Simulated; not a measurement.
# The perfect armchair BP nanoribbon (N = 8, H edges)

Wanted: the relaxed geometry and the bands of the armchair BP nanoribbon (N = 8, H edges).

Program: an electronic-structure code. Level of theory: DFT PBE, plane waves, PAW; relaxation of a wire's period, in the first sound run; inputs show where later runs differ. Results are calculated unless marked as measured.

## Step 1: The structure

The cell holds 20 atoms: 8 B, 8 P and 4 H. Its edges and angles: a = 20.666 Å, b = 7.000 Å, c = 5.580 Å, α = 90.0°, β = 90.0°, γ = 90.0°. Vacuum lies along a and b. The structure's axis is c.

## Step 2: The relaxed wire

Band widths follow the bond lengths, so the wire is relaxed first. The atoms and the third cell vector are free; the box across stays fixed as vacuum. A Fermi-Dirac smearing is set since the result may be a metal. The pressure printed is a third of the stress's trace over the whole box, vacuum included; only the stress along the axis is relaxed.

input.yaml

```yaml
crystal:
  lattice:
    - [20.666, 0.0, 0.0]
    - [0.0, 7.0, 0.0]
    - [0.0, 0.0, 5.58]
  atoms:
    - { symbol: B, position: [0.227190315, 0.5, 0.0] }
    - { symbol: B, position: [0.383079917, 0.5, 0.0] }
    - { symbol: B, position: [0.538969518, 0.5, 0.0] }
    - { symbol: B, position: [0.694859119, 0.5, 0.0] }
    - { symbol: P, position: [0.227190315, 0.5, 0.333333333] }
    - { symbol: P, position: [0.383079917, 0.5, 0.333333333] }
    - { symbol: P, position: [0.538969518, 0.5, 0.333333333] }
    - { symbol: P, position: [0.694859119, 0.5, 0.333333333] }
    - { symbol: H, position: [0.820995598, 0.5, 0.396953405] }
    - { symbol: H, position: [0.169360302, 0.5, 0.456989247] }
    - { symbol: B, position: [0.305135116, 0.5, 0.5] }
    - { symbol: B, position: [0.461024717, 0.5, 0.5] }
    - { symbol: B, position: [0.616914319, 0.5, 0.5] }
    - { symbol: B, position: [0.77280392, 0.5, 0.5] }
    - { symbol: P, position: [0.305135116, 0.5, 0.833333333] }
    - { symbol: P, position: [0.461024717, 0.5, 0.833333333] }
    - { symbol: P, position: [0.616914319, 0.5, 0.833333333] }
    - { symbol: P, position: [0.77280392, 0.5, 0.833333333] }
    - { symbol: H, position: [0.178998638, 0.5, 0.896953405] }
    - { symbol: H, position: [0.830633934, 0.5, 0.956989247] }
kpoints:
  mp_grid: { grid: [1, 1, 15] }
scf:
  occupations: { method: fermi_dirac, width: 0.05 }
hamiltonian:
  xc: pbe
relax:
  cell: { fix: [a, b, alpha, beta, gamma] }
  max_steps: 45
  f_tol: 0.03
```

Started as:

```sh
$ dft run input.yaml --threads 4 --pin off --max-ram 16384MiB --backend cpu --events-out ev --progress --plain --runs-dir out
```

Numbers of over 12 decimals in the logs are rounded to 6 here.

Output:

```text
Engine: dft, aarch64-unknown-linux-gnu
Pseudopotentials: kind: paw
Pseudopotential: B, paw, valence charge 3, recommended cutoff 420 eV (normal), B.paw
Pseudopotential: P, paw, valence charge 5, recommended cutoff 420 eV (normal), P.paw
Pseudopotential: H, paw, valence charge 1, recommended cutoff 420 eV (normal), H.paw
Functional definition: PBE
  parameter kappa = 0.804
  parameter beta = 0.066725
  exchange = pbe_x(kappa = kappa, mu = beta*pi^2/3)
  correlation = pbe_c(beta = beta)
Crystal: 20 atoms, lattice volume = 807.214 Å³
Basis set: ecut = 420 eV, 15765 PW (Γ), exchange–correlation on 288×96×80 points (8 copies of the dense FFT grid, shifted against one another)
Bands: 54, of which v1, the nominal top of the filled ones, is band 34 counted from 1 (33 counted from 0)
Symmetry: 4 space group operations
Space group: Pmc21 (ITA 26), of the structure as read, at distance tolerance 9.3e-5 Å
k-points: 8 of 15 (time reversal used)
Non-local potential: B, projectors of the file, l = 0: 2, l = 1: 2, l = 2: 1
Non-local potential: P, projectors of the file, l = 0: 2, l = 1: 2, l = 2: 2
Non-local potential: H, projectors of the file, l = 0: 2, l = 1: 1
PAW form: soft (Blöchl's): semilocal exchange-correlation on the pseudo side does not see the compensation charge
PAW one-centre angular grid: B, 110 points (default); XC on 64 Gauss nodes
PAW one-centre angular grid: P, 110 points (default); XC on 64 Gauss nodes
PAW one-centre angular grid: H, 110 points (default); XC on 64 Gauss nodes
Initial density: superposition of atomic densities (neutral atoms: chi_scale 0, normalization atom), corrected by the library's trained network
Initial wavefunctions: pseudopotential atomic-orbital guess
Functional: x = pbe(κ = 0.804, μ = 0.219515), c = pbe(β = 0.066725)
SCF iter   1: F=—  HF=-7355.846188 eV  |F-HF|=—  |Δ(HF+E_count)|=         —  Δρ=1.60e-3  dr2=5.04e-2  ethr=1.77e-3  ⟨swp⟩=9.0  Hψ=2623  notcnv=0  defer=54
preconditioner: auto → Resta (q_TF=auto, 1.806 Å⁻¹)  ε∞=2.2  [insulator: Δε(μ)=1.044 eV  Ē_g=9.755 eV  σ=0.050 eV  W_gap=1.00  n_scr=80 (ndim 8)  ℏωp=10.8 eV  f_vac=0.543  D(μ)=0.00/eV (n_scr^D=0)  ε∞_Penn≈2.2  vacuum switching on, ρ_ref=6.9e-3 e/Å³]
SCF iter   2: F=—  HF=-7355.858135 eV  |F-HF|=—  |Δ(HF+E_count)|=   1.19e-2  Δρ=7.54e-4  dr2=1.40e-2  ethr=7.42e-5  ⟨swp⟩=3.2  Hψ=745  notcnv=0  defer=94
SCF iter   3: F=—  HF=-7355.861440 eV  |F-HF|=—  |Δ(HF+E_count)|=   3.30e-3  Δρ=4.40e-4  dr2=7.61e-3  ethr=2.05e-5  ⟨swp⟩=2.0  Hψ=524  notcnv=0  defer=94
SCF iter   4: F=—  HF=-7355.862536 eV  |F-HF|=—  |Δ(HF+E_count)|=   1.10e-3  Δρ=1.51e-4  dr2=6.88e-4  ethr=1.12e-5  ⟨swp⟩=2.5  Hψ=514  notcnv=0  defer=94
SCF iter   5: F=—  HF=-7355.862679 eV  |F-HF|=—  |Δ(HF+E_count)|=   1.43e-4  Δρ=6.69e-5  dr2=5.10e-5  ethr=1.01e-6  ⟨swp⟩=3.1  Hψ=608  notcnv=0  defer=94
SCF iter   6: F=—  HF=-7355.862723 eV  |F-HF|=—  |Δ(HF+E_count)|=   4.42e-5  Δρ=2.36e-5  dr2=7.76e-6  ethr=7.49e-8  ⟨swp⟩=2.1  Hψ=646  notcnv=0  defer=95
SCF iter   7: F=—  HF=-7355.862741 eV  |F-HF|=—  |Δ(HF+E_count)|=   1.80e-5  Δρ=6.80e-6  dr2=4.84e-7  ethr=1.14e-8  ⟨swp⟩=2.0  Hψ=545  notcnv=0  defer=95
SCF iter   8: F=-7355.862743 eV  HF=-7355.862742 eV  |F-HF|=1.33e-7  |Δ(HF+E_count)|=   1.30e-6  Δρ=2.57e-6  dr2=6.53e-8  ethr=1.47e-10  ⟨swp⟩=6.0  Hψ=1581  notcnv=0
SCF 1 converged in 8 iterations: F = -7355.862743 eV  dr2 = 6.53e-8
  greatest PAW one-centre occupation: 0.775 electrons in one spin orbital (limit 2), on the P atom at site 15 (counted from 0), in its partial waves of l = 0
relax step   1: F+E_penalty+E_count = -7355.86274259 eV  Δ(F+E_penalty+E_count) = +0.000e0 eV  max|allowed force component| = 1.360e0 eV/Å  Δτ_max = 0.0000 Å  P = -0.038 GPa  Ω = 807.214 Å³  fix = [a, b, alpha, beta, gamma]  reactions: a -0.048, b +0.333 GPa  (8 SCF iters, dr2 threshold 1.00e-7 eV, accepted)
Crystal: 20 atoms, lattice volume = 808.762 Å³
Basis set: ecut = 420 eV, 15821 PW (Γ), exchange–correlation on 288×96×80 points (8 copies of the dense FFT grid, shifted against one another)
Initial density: handed on by an earlier stage of this run
Initial wavefunctions: those handed on with the density
iter 1 solved again at ethr=8.75e-5 eV; its pass at ethr=3.10e-3 eV (dr2=5.95e-2 eV) is discarded
SCF iter   1: F=—  HF=-7356.034763 eV  |F-HF|=—  |Δ(HF+E_count)|=         —  Δρ=3.73e-3  dr2=5.98e-2  ethr=8.75e-5  ⟨swp⟩=5.4  Hψ=2371  notcnv=0  defer=2
preconditioner: auto → Resta (q_TF=auto, 1.806 Å⁻¹)  ε∞=2.2  [insulator: Δε(μ)=1.006 eV  Ē_g=9.774 eV  σ=0.050 eV  W_gap=1.00  n_scr=80 (ndim 8)  ℏωp=10.8 eV  f_vac=0.542  D(μ)=0.00/eV (n_scr^D=0)  ε∞_Penn≈2.2  vacuum switching on, ρ_ref=6.9e-3 e/Å³]
SCF iter   2: F=—  HF=-7356.024908 eV  |F-HF|=—  |Δ(HF+E_count)|=   9.86e-3  Δρ=1.79e-3  dr2=1.32e-2  ethr=8.75e-5  ⟨swp⟩=2.1  Hψ=582  notcnv=0
SCF iter   3: F=—  HF=-7356.023643 eV  |F-HF|=—  |Δ(HF+E_count)|=   1.26e-3  Δρ=2.84e-4  dr2=1.46e-3  ethr=1.93e-5  ⟨swp⟩=2.6  Hψ=715  notcnv=0
SCF iter   4: F=—  HF=-7356.023338 eV  |F-HF|=—  |Δ(HF+E_count)|=   3.05e-4  Δρ=8.59e-5  dr2=6.16e-5  ethr=2.15e-6  ⟨swp⟩=2.0  Hψ=636  notcnv=0
SCF iter   5: F=—  HF=-7356.023349 eV  |F-HF|=—  |Δ(HF+E_count)|=   1.11e-5  Δρ=2.71e-5  dr2=3.85e-5  ethr=9.06e-8  ⟨swp⟩=2.2  Hψ=704  notcnv=0
SCF iter   6: F=—  HF=-7356.023345 eV  |F-HF|=—  |Δ(HF+E_count)|=   4.59e-6  Δρ=1.13e-5  dr2=5.63e-6  ethr=5.66e-8  ⟨swp⟩=2.0  Hψ=504  notcnv=0
SCF iter   7: F=-7356.023344 eV  HF=-7356.023344 eV  |F-HF|=4.18e-9  |Δ(HF+E_count)|=   5.74e-7  Δρ=4.85e-6  dr2=2.43e-7  ethr=2.94e-9  ⟨swp⟩=5.0  Hψ=1384  notcnv=0
SCF 2 converged in 7 iterations: F = -7356.023344 eV  dr2 = 2.43e-7
  greatest PAW one-centre occupation: 0.775 electrons in one spin orbital (limit 2), on the P atom at site 16 (counted from 0), in its partial waves of l = 0
relax step   2: F+E_penalty+E_count = -7356.02334401 eV  Δ(F+E_penalty+E_count) = -1.606e-1 eV  max|allowed force component| = 5.420e-1 eV/Å  Δτ_max = 0.0766 Å  P = -0.007 GPa  Ω = 808.762 Å³  energy of the carried Pulay correction = -3.739e-4 eV  fix = [a, b, alpha, beta, gamma]  reactions: a +0.013, b +0.328 GPa  (7 SCF iters, dr2 threshold 2.00e-6 eV, accepted)
Crystal: 20 atoms, lattice volume = 807.490 Å³
Basis set: ecut = 420 eV, 15781 PW (Γ), exchange–correlation on 288×96×80 points (8 copies of the dense FFT grid, shifted against one another)
iter 1 solved again at ethr=1.79e-5 eV; its pass at ethr=3.10e-3 eV (dr2=1.22e-2 eV) is discarded
SCF iter   1: F=—  HF=-7356.049958 eV  |F-HF|=—  |Δ(HF+E_count)|=         —  Δρ=1.49e-3  dr2=1.41e-2  ethr=1.79e-5  ⟨swp⟩=4.4  Hψ=1853  notcnv=0
preconditioner: auto → Resta (q_TF=auto, 1.806 Å⁻¹)  ε∞=2.2  [insulator: Δε(μ)=0.988 eV  Ē_g=9.790 eV  σ=0.050 eV  W_gap=1.00  n_scr=80 (ndim 8)  ℏωp=10.8 eV  f_vac=0.541  D(μ)=0.00/eV (n_scr^D=0)  ε∞_Penn≈2.2  vacuum switching on, ρ_ref=7.0e-3 e/Å³]
SCF iter   2: F=—  HF=-7356.046591 eV  |F-HF|=—  |Δ(HF+E_count)|=   3.37e-3  Δρ=6.30e-4  dr2=1.75e-3  ethr=1.79e-5  ⟨swp⟩=2.4  Hψ=619  notcnv=0
SCF iter   3: F=—  HF=-7356.046337 eV  |F-HF|=—  |Δ(HF+E_count)|=   2.54e-4  Δρ=1.75e-4  dr2=1.56e-4  ethr=2.57e-6  ⟨swp⟩=3.0  Hψ=748  notcnv=0
SCF iter   4: F=—  HF=-7356.046326 eV  |F-HF|=—  |Δ(HF+E_count)|=   1.14e-5  Δρ=3.70e-5  dr2=1.39e-5  ethr=2.30e-7  ⟨swp⟩=2.5  Hψ=672  notcnv=0
SCF iter   5: F=—  HF=-7356.046326 eV  |F-HF|=—  |Δ(HF+E_count)|=   1.95e-7  Δρ=1.24e-5  dr2=4.93e-6  ethr=2.94e-9  ⟨swp⟩=6.0  Hψ=1552  notcnv=0
SCF iter   6: F=-7356.046325 eV  HF=-7356.046326 eV  |F-HF|=4.86e-7  |Δ(HF+E_count)|=   4.25e-7  Δρ=5.44e-6  dr2=7.83e-7  ethr=2.94e-9  ⟨swp⟩=5.1  Hψ=1329  notcnv=0
SCF 3 converged in 6 iterations: F = -7356.046325 eV  dr2 = 7.83e-7
  greatest PAW one-centre occupation: 0.776 electrons in one spin orbital (limit 2), on the P atom at site 16 (counted from 0), in its partial waves of l = 0
relax step   3: F+E_penalty+E_count = -7356.04632512 eV  Δ(F+E_penalty+E_count) = -2.298e-2 eV  max|allowed force component| = 3.757e-2 eV/Å  Δτ_max = 0.0249 Å  P = +0.105 GPa  Ω = 807.490 Å³  energy of the carried Pulay correction = -6.664e-5 eV  fix = [a, b, alpha, beta, gamma]  reactions: a -0.012, b +0.327 GPa  (6 SCF iters, dr2 threshold 2.00e-6 eV, accepted)
[...]
relax step   4: F+E_penalty+E_count = -7356.04651042 eV  Δ(F+E_penalty+E_count) = -1.853e-4 eV  max|allowed force component| = 4.521e-3 eV/Å  Δτ_max = 0.0020 Å  P = +0.111 GPa  Ω = 807.555 Å³  energy of the carried Pulay correction = -8.234e-5 eV  fix = [a, b, alpha, beta, gamma]  reactions: a +0.004, b +0.327 GPa  (5 SCF iters, dr2 threshold 8.82e-8 eV, accepted)
Initial wavefunctions: pseudopotential atomic-orbital guess (no wavefunctions were taken with the density)
iter 1 solved again at ethr=6.52e-7 eV; its pass at ethr=3.10e-3 eV (dr2=4.43e-4 eV) is discarded
SCF iter   1: F=—  HF=-7356.046612 eV  |F-HF|=—  |Δ(HF+E_count)|=         —  Δρ=5.92e-6  dr2=8.83e-8  ethr=6.52e-7  ⟨swp⟩=7.9  Hψ=4093  notcnv=0  defer=5
eigensolver tolerance schedule: the retry pair's looser diagonalisation over-reported the residual by 5023.13 of it (diagonalisation noise at an unbounded share of the residual, at the tolerance the schedule requests for it); recorded, not acted on — ethr = c·dr2/N_el stays at c = 1.0e-1
preconditioner: auto → Resta (q_TF=auto, 1.806 Å⁻¹)  ε∞=2.2  [insulator: Δε(μ)=1.001 eV  Ē_g=9.787 eV  σ=0.050 eV  W_gap=1.00  n_scr=80 (ndim 8)  ℏωp=10.8 eV  f_vac=0.541  D(μ)=0.00/eV (n_scr^D=0)  ε∞_Penn≈2.2  vacuum switching on, ρ_ref=6.9e-3 e/Å³]
SCF iter   2: F=—  HF=-7356.046648 eV  |F-HF|=—  |Δ(HF+E_count)|=   3.56e-5  Δρ=3.10e-6  dr2=4.53e-8  ethr=1.30e-10  ⟨swp⟩=3.9  Hψ=1043  notcnv=0  defer=2
SCF iter   3: F=—  HF=-7356.046658 eV  |F-HF|=—  |Δ(HF+E_count)|=   9.75e-6  Δρ=2.06e-6  dr2=8.03e-9  ethr=6.67e-11  ⟨swp⟩=2.0  Hψ=568  notcnv=0  defer=2
SCF iter   4: F=—  HF=-7356.046666 eV  |F-HF|=—  |Δ(HF+E_count)|=   8.53e-6  Δρ=6.03e-7  dr2=1.47e-9  ethr=1.18e-11  ⟨swp⟩=2.8  Hψ=742  notcnv=0  defer=2
SCF iter   5: F=-7356.046667 eV  HF=-7356.046667 eV  |F-HF|=1.33e-8  |Δ(HF+E_count)|=   2.75e-7  Δρ=1.24e-7  dr2=1.06e-10  ethr=1.00e-12  ⟨swp⟩=4.0  Hψ=1826  notcnv=0
SCF 5 converged in 5 iterations: F = -7356.046667 eV  dr2 = 1.06e-10
relax step   5: F+E_penalty+E_count = -7356.04666654 eV  Δ(F+E_penalty+E_count) = -1.561e-4 eV  max|allowed force component| = 4.529e-3 eV/Å  Δτ_max = 0.0000 Å  P = +0.110 GPa  Ω = 807.555 Å³  fix = [a, b, alpha, beta, gamma]  reactions: a +0.004, b +0.324 GPa  stress off target by 3.37e-3 GPa on what of the cell is left free  SCF on the basis re-selected at this cell (its energy is not comparable with the rows above)  (5 SCF iters)
basis re-selected at this cell: Δ(F+E_penalty+E_count) = -1.561e-4 eV, ΔP = -0.001 GPa vs the last step (what re-selecting the basis moved, of the pressure what is left beyond the Pulay correction that the steps carried, after the strain that the cell walked since its last selection, with what the two solves' SCF thresholds leave and, on support functions, any second-order correction that the steps lacked; it is no m [...]
SCF converged after 5 iterations
Free energy (F): -7356.046667 eV
Harris-Foulkes:  -7356.046667 eV  (|F-HF|=1.33e-8)
Internal energy: -7356.046658 eV  (E = F + TS)
E sigma→0 (E₀):  -7356.046662 eV
Entropy (-TS):   -0.000009 eV (-0.000 meV/atom)
Fermi energy:    -1.065747 eV
--- Per-component energies (eV) ---
  E_band       = -509.470567
  E_kinetic    = 1000.291350
  E_local      = -8074.391934  (includes V_loc(G=0)·N_el)
  E_nonlocal   = 374.595847
  E_hartree    = 3551.443254
  E_xc         = -778.531353
  E_vxc        = -827.505744  (∫ρ·V_xc dr)
  E_paw        = -5186.975152  (= ΣΔE_a)
  E_vpaw       = -85.341789  (= ΣTr[D̂ρ^β])
  E_aug_tail   = -0.005043  (compensation charges beyond the density's cutoff)
  E_ewald      = 1757.526375
  E_smearing   = -0.000009  (= −TS)
  E_closure    = -0.000000  (closes the sum)
  Σ components = -7356.046667   (vs F -7356.046667, Δ=0.00e0)
--- Forces (eV/Å), atoms counted from 1 ---
  atom   1  B      0.00219005     0.00000000    -0.00293461
  atom   2  B     -0.00452938     0.00000000     0.00039511
  atom   3  B     -0.00229604     0.00000000    -0.00188770
  atom   4  B     -0.00169985     0.00000000    -0.00106266
  atom   5  P     -0.00410285     0.00000000     0.00234796
  atom   6  P      0.00124993     0.00000000     0.00078490
  atom   7  P      0.00019400     0.00000000     0.00004340
  atom   8  P      0.00066453     0.00000000     0.00102928
  atom   9  H      0.00183419     0.00000000     0.00151171
  atom  10  H      0.00218503     0.00000000    -0.00022957
  atom  11  B      0.00169985     0.00000000    -0.00106266
  atom  12  B      0.00229604     0.00000000    -0.00188770
  atom  13  B      0.00452938     0.00000000     0.00039511
  atom  14  B     -0.00219005     0.00000000    -0.00293461
  atom  15  P     -0.00066453     0.00000000     0.00102928
  atom  16  P     -0.00019400     0.00000000     0.00004340
  atom  17  P     -0.00124993     0.00000000     0.00078490
  atom  18  P      0.00410285     0.00000000     0.00234796
  atom  19  H     -0.00183419     0.00000000     0.00151171
  atom  20  H     -0.00218503     0.00000000    -0.00022957
  max |Σ_I F_I| component: 4.35e-6 eV/Å
--- Stress (GPa, compression-positive) ---
        0.003836       0.000000       0.000000
        0.000000       0.323530       0.000000
        0.000000       0.000000       0.003373
  P = ⅓ Tr σ = 0.1102 GPa (1.102 kbar)
--- Relaxed structure (4 steps of the walk, 4 accepted, 1 SCFs on fresh bases) ---
  F+E_penalty+E_count = -7356.04666654 eV   max|allowed force component| = 4.529e-3 eV/Å   (the final SCF, on the basis selected at the relaxed cell)
  cell:  # Å, volume = 807.5547 Å³
    - [20.666, 0.0, 0.0]
    - [0.0, 7.0, 0.0]
    - [0.0, 0.0, 5.582356]
  atoms:
    - { symbol: B, position: [0.227638, 0.5, -0.000198933] }
    - { symbol: B, position: [0.383264, 0.5, 0.00163013] }
    - { symbol: B, position: [0.538709, 0.5, 0.00238965] }
    - { symbol: B, position: [0.693923, 0.5, 0.0028004] }
    - { symbol: P, position: [0.231130, 0.5, 0.324499] }
    - { symbol: P, position: [0.383563, 0.5, 0.334725] }
    - { symbol: P, position: [0.538865, 0.5, 0.335246] }
    - { symbol: P, position: [0.694567, 0.5, 0.336426] }
    - { symbol: H, position: [0.823146, 0.5, 0.397352] }
    - { symbol: H, position: [0.172305, 0.5, 0.452407] }
    - { symbol: B, position: [0.306077, 0.5, 0.502800] }
    - { symbol: B, position: [0.461291, 0.5, 0.502390] }
    - { symbol: B, position: [0.616736, 0.5, 0.501630] }
    - { symbol: B, position: [0.772362, 0.5, 0.499801] }
    - { symbol: P, position: [0.305433, 0.5, 0.836426] }
    - { symbol: P, position: [0.461135, 0.5, 0.835246] }
    - { symbol: P, position: [0.616437, 0.5, 0.834725] }
    - { symbol: P, position: [0.768870, 0.5, 0.824499] }
    - { symbol: H, position: [0.176854, 0.5, 0.897352] }
    - { symbol: H, position: [0.827695, 0.5, 0.952407] }
```

The job ended after 75 s (4 threads of Arm Neoverse N1, shared host; peak memory 1.3 GiB).

Relaxation path:

```tsv
step	energy less that of the first step (eV)	largest force component (eV/Å)	pressure (GPa)	volume (Å³)
1	0.0000	1.3601	-0.04	807.21
2	-0.1606	0.5420	-0.01	808.76
3	-0.1836	0.0376	0.10	807.49
4	-0.1838	0.0045	0.11	807.55
5*	-0.1839	0.0045	0.11	807.55
```

Relaxation steps marked * repeat the geometry before them on a plane-wave basis chosen anew for their cell, so energy and pressure can jump there.

The run keeps the 4 symmetry operations that it works with, so distortions that break them were not tested.

```tsv
cell as run	before	after	change
c (Å)	5.580	5.582	+0.0 %
```

The atoms that moved most (Å, along periodic axes as changes of fractional coordinates times the final cell, across vacuum about the mean position):

```tsv
atom	dx	dy	dz	length
P5	0.081	0.000	-0.049	0.095
P18	-0.081	0.000	-0.049	0.095
H20	-0.061	0.000	-0.026	0.066
H10	0.061	0.000	-0.026	0.066
H19	-0.044	0.000	0.002	0.044
H9	0.044	0.000	0.002	0.044
B11	0.019	0.000	0.016	0.025
B4	-0.019	0.000	0.016	0.025
```

The relaxed structure:

```cif
data_structure
_symmetry_space_group_name_H-M 'P 1'
_symmetry_Int_Tables_number 1
_cell_length_a 20.6660
_cell_length_b 7.0000
_cell_length_c 5.5824
_cell_angle_alpha 90.000
_cell_angle_beta 90.000
_cell_angle_gamma 90.000
_cell_volume 807.55
loop_
_atom_site_label
_atom_site_type_symbol
_atom_site_fract_x
_atom_site_fract_y
_atom_site_fract_z
_atom_site_occupancy
B1 B 0.22764 0.50000 0.99980 1
B2 B 0.38326 0.50000 0.00163 1
B3 B 0.53871 0.50000 0.00239 1
B4 B 0.69392 0.50000 0.00280 1
P5 P 0.23113 0.50000 0.32450 1
P6 P 0.38356 0.50000 0.33472 1
P7 P 0.53886 0.50000 0.33525 1
P8 P 0.69457 0.50000 0.33643 1
H9 H 0.82315 0.50000 0.39735 1
H10 H 0.17230 0.50000 0.45241 1
B11 B 0.30608 0.50000 0.50280 1
B12 B 0.46129 0.50000 0.50239 1
B13 B 0.61674 0.50000 0.50163 1
B14 B 0.77236 0.50000 0.49980 1
P15 P 0.30543 0.50000 0.83643 1
P16 P 0.46114 0.50000 0.83525 1
P17 P 0.61644 0.50000 0.83472 1
P18 P 0.76887 0.50000 0.82450 1
H19 H 0.17685 0.50000 0.89735 1
H20 H 0.82770 0.50000 0.95241 1
```

This step gave:

```
cell length along the wire : 5.582 Å
```

The cell's length comes to 5.582 Å with spin left out.

(Continued in part 2 of 3.)

[Logs are printed without paths, hosts, clocks, repeated set-up lines and the standing remarks that a program may print on its own settings, such as how far it seeks lower states.]

[Hosts, paths, dates, database ids (printed as entryN), source tags and the programs' standing remarks are cut or masked in the printed files.]
